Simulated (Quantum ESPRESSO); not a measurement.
# CoO (P6_3mc) in Quantum ESPRESSO: single point with LDA+U

Aim: the single point of CoO with LDA+U.

Everything below comes from runs of Quantum ESPRESSO 7.5. Logs are shortened: lines on timing, memory, paths and dates and some standing lists are left out, and cuts for length are marked.

**1. Starting point**

The structure is hexagonal, space group P6_3mc (No. 186). The conventional cell has a = 3.311 Å, b = 3.311 Å, c = 5.423 Å, α = 90.00°, β = 90.00°, γ = 120.00°. Co (site symmetry 3m) has 4 O at 2.03 Å as nearest neighbours. Around O (site symmetry 3m) lie 4 Co at 2.03 Å.

Measurements of this composition are mostly on another form, of space group No. 225.

**2. Single point, LDA+U**

Input file pw.in:

```
&CONTROL
  calculation = 'scf'
  prefix = 'pwscf'
  outdir = './tmp'
  pseudo_dir = './pseudo'
  tprnfor = .true.
  tstress = .true.
  disk_io = 'nowf'
/
&SYSTEM
  ibrav = 0
  nat = 4
  ntyp = 2
  ecutwfc = 104
  nbnd = 35
  occupations = 'smearing'
  smearing = 'gaussian'
  degauss = 0.00367493
/
&ELECTRONS
  conv_thr = 1.6d-07
  electron_maxstep = 100
  mixing_beta = 0.7
  mixing_ndim = 20
/
ATOMIC_SPECIES
Co    58.9332 Co.upf
O     15.9990 O.upf
CELL_PARAMETERS angstrom
   3.3111795300    0.0000000000    0.0000000000
  -1.6555897700    2.8675655900    0.0000000000
   0.0000000000    0.0000000000    5.4229475700
ATOMIC_POSITIONS crystal
Co     0.6666666667    0.3333333333    0.0000000000
Co     0.3333333333    0.6666666667    0.5000000000
O      0.6666666667    0.3333333333    0.6252000000
O      0.3333333333    0.6666666667    0.1252000000
K_POINTS automatic
5 5 3 0 0 0
HUBBARD {ortho-atomic}
U Co-3d 4.0
```

Potentials or basis: PseudoDojo 0.4.1 SR LDA stringent.

Command:

```sh
$ OMP_NUM_THREADS=1 mpirun -n 2 pw.x -nk 2 -in pw.in > pw.out
```

pw.out:

```text
This program is part of the open-source Quantum ESPRESSO suite
     for quantum simulation of materials; please cite
         "P. Giannozzi et al., J. Phys.:Condens. Matter 21 395502 (2009);
         "P. Giannozzi et al., J. Phys.:Condens. Matter 29 465901 (2017);
         "P. Giannozzi et al., J. Chem. Phys. 152 154105 (2020);
     in publications or presentations arising from this work. More details at

     Message from routine setup:
     using ibrav=0 with symmetry is DISCOURAGED, use correct ibrav instead

     K-points division:     npool     =       2
     Subspace diagonalization in iterative solution of the eigenvalue problem:
     a serial algorithm will be used

     G-vector sticks info
     --------------------
     sticks:   dense  smooth     PW     G-vecs:    dense   smooth      PW
     Sum        1135    1135    313                49813    49813    7475

     Using Slab Decomposition

     bravais-lattice index     =            0
     lattice parameter (alat)  =       6.2572  a.u.
     unit-cell volume          =     347.4786 (a.u.)^3
     number of atoms/cell      =            4
     number of atomic types    =            2
     number of electrons       =        46.00
     number of Kohn-Sham states=           35
     kinetic-energy cutoff     =     104.0000  Ry
     charge density cutoff     =     416.0000  Ry
     scf convergence threshold =      1.6E-07
     mixing beta               =       0.7000
     number of iterations used =           20  plain     mixing
     Exchange-correlation= SLA  PW   NOGX NOGC
                           (   1   4   0   0   0   0   0)
     Hubbard projectors: ortho-atomic
     Hubbard parameters of DFT+U (Dudarev formulation) in eV:
     U(Co-3d) =  4.0000

     Internal variables: lda_plus_u =T, lda_plus_u_kind = 0

     Internal variables: orbital_resolved =F, hub_pot_fix =F, apply_U = F

     celldm(1)=   6.257222  celldm(2)=   0.000000  celldm(3)=   0.000000
     celldm(4)=   0.000000  celldm(5)=   0.000000  celldm(6)=   0.000000

     crystal axes: (cart. coord. in units of alat)
               a(1) = (   1.000000   0.000000   0.000000 )
               a(2) = (  -0.500000   0.866025   0.000000 )
               a(3) = (   0.000000   0.000000   1.637769 )

     reciprocal axes: (cart. coord. in units 2 pi/alat)
               b(1) = (  1.000000  0.577350 -0.000000 )
               b(2) = (  0.000000  1.154701  0.000000 )
               b(3) = (  0.000000 -0.000000  0.610587 )

     PseudoPot. # 1 for Co read from file:
     Co.upf
     Pseudo is Norm-conserving + core correction, Zval = 17.0
     Generated using ONCVPSP code by D. R. Hamann
     Using radial grid of 1372 points,  6 beta functions with:
                l(1) =   0
                l(2) =   0
                l(3) =   1
                l(4) =   1
                l(5) =   2
                l(6) =   2

     PseudoPot. # 2 for O  read from file:
     O.upf
     Pseudo is Norm-conserving + core correction, Zval =  6.0
     Generated using ONCVPSP code by D. R. Hamann
     Using radial grid of  926 points,  5 beta functions with:
                l(1) =   0
                l(2) =   0
                l(3) =   1
                l(4) =   1
                l(5) =   2

     atomic species   valence    mass     pseudopotential
     Co               17.00    58.93320     Co( 1.00)
     O                 6.00    15.99900     O ( 1.00)

     12 Sym. Ops. (no inversion) found ( 6 have fractional translation)

   Cartesian axes

     site n.     atom                  positions (alat units)
         1        Co     tau(   1) = (   0.5000000   0.2886751   0.0000000  )
         2        Co     tau(   2) = (  -0.0000000   0.5773503   0.8188846  )
         3        O      tau(   3) = (   0.5000000   0.2886751   1.0239333  )
         4        O      tau(   4) = (  -0.0000000   0.5773503   0.2050487  )

     number of k points=    10  Gaussian smearing, width (Ry)=  0.0037
                       cart. coord. in units 2pi/alat
        k(    1) = (   0.0000000   0.0000000   0.0000000), wk =   0.0266667
        k(    2) = (   0.0000000   0.0000000   0.2035289), wk =   0.0533333
        k(    3) = (   0.0000000   0.2309401   0.0000000), wk =   0.1600000
        k(    4) = (   0.0000000   0.2309401   0.2035289), wk =   0.3200000
        k(    5) = (   0.0000000   0.4618802   0.0000000), wk =   0.1600000
        k(    6) = (   0.0000000   0.4618802   0.2035289), wk =   0.3200000
        k(    7) = (   0.2000000   0.3464102   0.0000000), wk =   0.1600000
        k(    8) = (   0.2000000   0.3464102   0.2035289), wk =   0.3200000
        k(    9) = (   0.2000000   0.5773503   0.0000000), wk =   0.1600000
        k(   10) = (   0.2000000   0.5773503   0.2035289), wk =   0.3200000

     Dense  grid:    49813 G-vectors     FFT dimensions: (  45,  45,  72)

     Initial potential from superposition of free atoms

     starting charge      45.9995, renormalised to      46.0000

     STARTING HUBBARD OCCUPATIONS:

     =================== HUBBARD OCCUPATIONS ===================
     ------------------------ ATOM    1 ------------------------
     Tr[ns(  1)] =   7.00000
     eigenvalues:
       0.700  0.700  0.700  0.700  0.700
     eigenvectors (columns):
       1.000  0.000  0.000  0.000  0.000
       0.000  1.000  0.000  0.000  0.000
       0.000  0.000  1.000  0.000  0.000
       0.000  0.000  0.000  1.000  0.000
       0.000  0.000  0.000  0.000  1.000
     occupation matrix ns (before diag.):
       0.700  0.000  0.000  0.000  0.000
       0.000  0.700  0.000  0.000  0.000
       0.000  0.000  0.700  0.000  0.000
       0.000  0.000  0.000  0.700  0.000
       0.000  0.000  0.000  0.000  0.700
     ------------------------ ATOM    2 ------------------------
     Tr[ns(  2)] =   7.00000
     eigenvalues:
       0.700  0.700  0.700  0.700  0.700
     eigenvectors (columns):
       1.000  0.000  0.000  0.000  0.000
       0.000  1.000  0.000  0.000  0.000
       0.000  0.000  1.000  0.000  0.000
       0.000  0.000  0.000  1.000  0.000
       0.000  0.000  0.000  0.000  1.000
     occupation matrix ns (before diag.):
       0.700  0.000  0.000  0.000  0.000
       0.000  0.700  0.000  0.000  0.000
       0.000  0.000  0.700  0.000  0.000
       0.000  0.000  0.000  0.700  0.000
       0.000  0.000  0.000  0.000  0.700

     Number of occupied Hubbard levels =   14.0000

     Atomic wfc used for Hubbard projectors are orthogonalized

     Starting wfcs are   28 randomized atomic wfcs +    7 random wfcs

     Self-consistent Calculation

     iteration #  1     ecut=   104.00 Ry     beta= 0.70
     Davidson diagonalization with overlap
     ethr =  1.00E-02,  avg # of iterations =  4.9

     =================== HUBBARD OCCUPATIONS ===================
     ------------------------ ATOM    1 ------------------------
     Tr[ns(  1)] =   7.71935
     eigenvalues:
       0.666  0.666  0.698  0.914  0.914
     eigenvectors (columns):
       0.000 -0.000  1.000 -0.000 -0.000
       0.534  0.140  0.000  0.229  0.802
      -0.140  0.534  0.000 -0.802  0.229
       0.212 -0.807 -0.000 -0.530  0.151
      -0.807 -0.212  0.000  0.151  0.530
     occupation matrix ns (before diag.):
       0.698 -0.000  0.000 -0.000 -0.000
      -0.000  0.839 -0.000  0.000  0.114
       0.000 -0.000  0.839  0.114 -0.000
      -0.000  0.000  0.114  0.742  0.000
      -0.000  0.114 -0.000  0.000  0.742
     ------------------------ ATOM    2 ------------------------
     Tr[ns(  2)] =   7.71935
     eigenvalues:
       0.666  0.666  0.698  0.914  0.914
     eigenvectors (columns):
      -0.000  0.000  1.000 -0.000  0.000
      -0.345  0.430 -0.000  0.833  0.050
       0.430  0.345 -0.000 -0.050  0.833
       0.650  0.522 -0.000  0.033 -0.551
      -0.522  0.650 -0.000 -0.551 -0.033
     occupation matrix ns (before diag.):
       0.698 -0.000  0.000 -0.000 -0.000
      -0.000  0.839 -0.000  0.000 -0.114
       0.000 -0.000  0.839 -0.114 -0.000
      -0.000  0.000 -0.114  0.742  0.000
      -0.000 -0.114 -0.000  0.000  0.742

     Number of occupied Hubbard levels =   15.4387

     Threshold (ethr) on eigenvalues was too large:
     Diagonalizing with lowered threshold

     Davidson diagonalization with overlap
     ethr =  5.92E-04,  avg # of iterations =  1.0

     total energy              =    -680.51788356 Ry
     estimated scf accuracy    <       0.26775181 Ry

     iteration #  2     ecut=   104.00 Ry     beta= 0.70
     Davidson diagonalization with overlap
     ethr =  5.82E-04,  avg # of iterations =  2.0
[... 50 lines left out ...]
     total energy              =    -680.62001428 Ry
     estimated scf accuracy    <       0.00000281 Ry

     iteration # 10     ecut=   104.00 Ry     beta= 0.70
     Davidson diagonalization with overlap
     ethr =  6.11E-09,  avg # of iterations =  2.0

     End of self-consistent calculation

     =================== HUBBARD OCCUPATIONS ===================
     ------------------------ ATOM    1 ------------------------
     Tr[ns(  1)] =   7.67179
     eigenvalues:
       0.611  0.611  0.689  0.963  0.963
     eigenvectors (columns):
       0.000 -0.000  1.000 -0.000 -0.000
       0.579  0.136  0.000  0.278  0.754
      -0.136  0.579  0.000 -0.754  0.278
       0.184 -0.782 -0.000 -0.558  0.206
      -0.782 -0.184  0.000  0.206  0.558
     occupation matrix ns (before diag.):
       0.689 -0.000  0.000 -0.000 -0.000
      -0.000  0.838 -0.000  0.000  0.168
       0.000 -0.000  0.838  0.168 -0.000
      -0.000  0.000  0.168  0.735  0.000
      -0.000  0.168 -0.000  0.000  0.735
     ------------------------ ATOM    2 ------------------------
     Tr[ns(  2)] =   7.67179
     eigenvalues:
       0.611  0.611  0.689  0.963  0.963
     eigenvectors (columns):
       0.000 -0.000  1.000 -0.000  0.000
       0.354 -0.478 -0.000  0.801  0.070
      -0.478 -0.354 -0.000 -0.070  0.801
      -0.646 -0.478 -0.000  0.052 -0.593
       0.478 -0.646 -0.000 -0.593 -0.052
     occupation matrix ns (before diag.):
       0.689 -0.000  0.000 -0.000 -0.000
      -0.000  0.838 -0.000  0.000 -0.168
       0.000 -0.000  0.838 -0.168 -0.000
      -0.000  0.000 -0.168  0.735  0.000
      -0.000 -0.168 -0.000  0.000  0.735

     Number of occupied Hubbard levels =   15.3436

          k = 0.0000 0.0000 0.0000 (  6267 PWs)   bands (ev):

   -84.7445 -84.7438 -48.5164 -48.5164 -48.5142 -48.5142 -48.3468 -48.3329
   -10.3135  -9.8325   2.5130   3.5949   3.6524   3.6524   3.7417   3.7417
     6.2863   6.2863   6.8926   6.8926   7.6416   9.0084   9.0084   9.0456
     9.5446   9.8257   9.8257  14.0425  15.4595  21.9592  21.9592  22.3386
    22.9587  22.9587  24.7036

          k = 0.0000 0.0000 0.2035 (  6195 PWs)   bands (ev):
[... 65 lines left out ...]
   -84.7435 -84.7434 -48.5253 -48.5247 -48.5209 -48.5195 -48.3393 -48.3378
    -9.7519  -9.7062   2.6514   2.6568   3.4044   3.4198   4.0567   4.0720
     6.6834   6.7465   6.8764   6.8925   7.5954   7.6862   8.0834   8.4011
     8.5267   8.7608  15.0738  15.2396  16.2140  17.0622  18.0589  19.0075
    21.5819  22.9860  24.6296

     the Fermi energy is     8.5213 ev

!    total energy              =    -680.62001560 Ry
     estimated scf accuracy    <       0.00000015 Ry
     smearing contrib. (-TS)   =      -0.00090113 Ry
     internal energy E=F+TS    =    -680.61911447 Ry

     The total energy is F=E-TS. E is the sum of the following terms:
     one-electron contribution =    -404.29805671 Ry
     hartree contribution      =     224.02041432 Ry
     xc contribution           =    -127.76186269 Ry
     ewald contribution        =    -373.02742463 Ry
     Hubbard energy            =       0.44781524 Ry

     convergence has been achieved in  10 iterations

     Forces acting on atoms (cartesian axes, Ry/au):

     atom    1 type  1   force =    -0.00000000    0.00000000   -0.00181614
     atom    2 type  1   force =     0.00000000   -0.00000000   -0.00181614
     atom    3 type  2   force =    -0.00000000    0.00000000    0.00181614
     atom    4 type  2   force =    -0.00000000   -0.00000000    0.00181614

     Total force =     0.003632     Total SCF correction =     0.000038

     Computing stress (Cartesian axis) and pressure

          total   stress  (Ry/bohr**3)                   (kbar)     P=     -341.47
  -0.00249487  -0.00000000   0.00000000         -367.01       -0.00        0.00
  -0.00000000  -0.00249487   0.00000000           -0.00     -367.01        0.00
   0.00000000   0.00000000  -0.00197401            0.00        0.00     -290.39

=------------------------------------------------------------------------------=
   JOB DONE.
=------------------------------------------------------------------------------=
```

Run time: 18 s. Hardware: 2 MPI ranks of Arm Neoverse V2, shared host; peak memory 0.26 GiB.

Results:

* Free energy: -9260.3071 eV
* Pressure: -34.1 GPa
* Largest force: 0.047 eV/Å
* Band gap on the k mesh: none (metal or under the smearing width)

Forces on the atoms (eV/Å):
```
Co   0.000  0.000 -0.047
Co   0.000  0.000 -0.047
O    0.000  0.000  0.047
O    0.000  0.000  0.047
```

Eigenvalues of the final occupation matrices:
```csv
site,spin,trace,eigenvalues
Co 1 3d,each,3.84,0.61 0.61 0.69 0.96 0.96
Co 2 3d,each,3.84,0.61 0.61 0.69 0.96 0.96
```

Caveat: the k mesh is coarse (spacing up to 0.44 Å⁻¹), so the values aren't converged; the pressure on the cell as given is tens of GPa; the run has no spin polarisation; U without spin polarisation on a metal has little footing.
